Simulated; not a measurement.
Relaxing an invented Hf₅Cl₂ structure

Method: DFT PBE, scalar-relativistic, plane waves, PAW. Cutoff 420 eV, Gaussian smearing, Γ-centred meshes. Cell and atoms relax first on a coarse mesh, the cell is then made exact in the group found at 0.06 to 0.08 Å, and last on a converged mesh; the steps can't lower the symmetry of their start. No spin polarisation.

This trial cell of Hf₅Cl₂ was written down by chemical analogy (P6_3/mmc, No. 194). Its size is a guess.

```yaml
crystal:
  lattice:
    - [3.20000, 0.00000, 0.00000]
    - [-1.60000, 2.77128, 0.00000]
    - [0.00000, 0.00000, 33.20000]
  atoms:
    - { symbol: Hf, position: [0.33333, 0.66667, 0.09760] }
    - { symbol: Hf, position: [0.33333, 0.66667, 0.25000] }
    - { symbol: Hf, position: [0.00000, 0.00000, 0.17380] }
    - { symbol: Hf, position: [0.33333, 0.66667, 0.40240] }
    - { symbol: Hf, position: [0.00000, 0.00000, 0.32620] }
    - { symbol: Hf, position: [0.66667, 0.33333, 0.90240] }
    - { symbol: Hf, position: [0.00000, 0.00000, 0.82620] }
    - { symbol: Hf, position: [0.66667, 0.33333, 0.59760] }
    - { symbol: Hf, position: [0.66667, 0.33333, 0.75000] }
    - { symbol: Hf, position: [0.00000, 0.00000, 0.67380] }
    - { symbol: Cl, position: [0.66667, 0.33333, 0.04500] }
    - { symbol: Cl, position: [0.66667, 0.33333, 0.45500] }
    - { symbol: Cl, position: [0.33333, 0.66667, 0.95500] }
    - { symbol: Cl, position: [0.33333, 0.66667, 0.54500] }
```

Formation energies are uncorrected and refer to the elements' standard structures at the same level (Cl₂ as a molecule).

**Question.** Which structure results?

**Answer.** The symmetry stays P6_3/mmc (No. 194). The volume per atom grows by 12.5 %, from 21.0 to 23.7 Å³. The shortest distance goes from 2.54 Å (Hf–Cl) to 2.62 Å (Hf–Cl). Conventional cell: a = 3.294 Å, c = 35.263 Å. Hf on a site of symmetry 3m has 3 Cl at 2.62 Å, 3 Hf at 3.07 Å and 6 Hf at 3.29 Å; around Hf on a site of symmetry -6m2 lie 12 Hf at 3.16–3.29 Å; Hf on a second site of symmetry 3m is surrounded by 12 Hf at 3.07–3.29 Å; Cl is surrounded by 3 Hf at 2.62 Å and 6 Cl at 3.29 Å.

```
Hf Cl
1.0
     3.29388    0.00000    0.00000
    -1.64694    2.85258    0.00000
     0.00000    0.00000   35.26312
Hf Cl
10 4
Direct
  0.33333 0.66667 0.11015
  0.33333 0.66667 0.25000
  0.00000 0.00000 0.17845
  0.33333 0.66667 0.38985
  0.00000 0.00000 0.32155
  0.66667 0.33333 0.88985
  0.00000 0.00000 0.82155
  0.66667 0.33333 0.61015
  0.66667 0.33333 0.75000
  0.00000 0.00000 0.67845
  0.66667 0.33333 0.05921
  0.66667 0.33333 0.44079
  0.33333 0.66667 0.94079
  0.33333 0.66667 0.55921
```

**Question.** How does it come out in energy, and is it a metal?

**Answer.**

* Energy over the elements: −0.69 eV/atom
* Gap on the 12×12×1 mesh of the 14-atom cell: 0 eV (a metal)

Whether it is stable depends on the other phases of the system, which aren't compared here.

The last run used Gaussian smearing of 0.10 eV. These runs have no spin–orbit coupling, which can matter for Hf. A later test with randomly moved atoms came back to the same energy, though modes that don't fit the test's cell weren't probed.

Of two of the runs behind this (PBE cell relaxation; inputs of 14 atoms), the shorter took 84 s of wall time and the longer 5.7 min, on one thread of Intel Xeon 6975P-C (Granite Rapids). Launch command: `dft run input.yaml --threads 1 --pin off --max-ram 2560MiB --backend cpu --events-out ev --progress --plain --runs-dir out`. The hosts were shared with other jobs. The program was a development build.
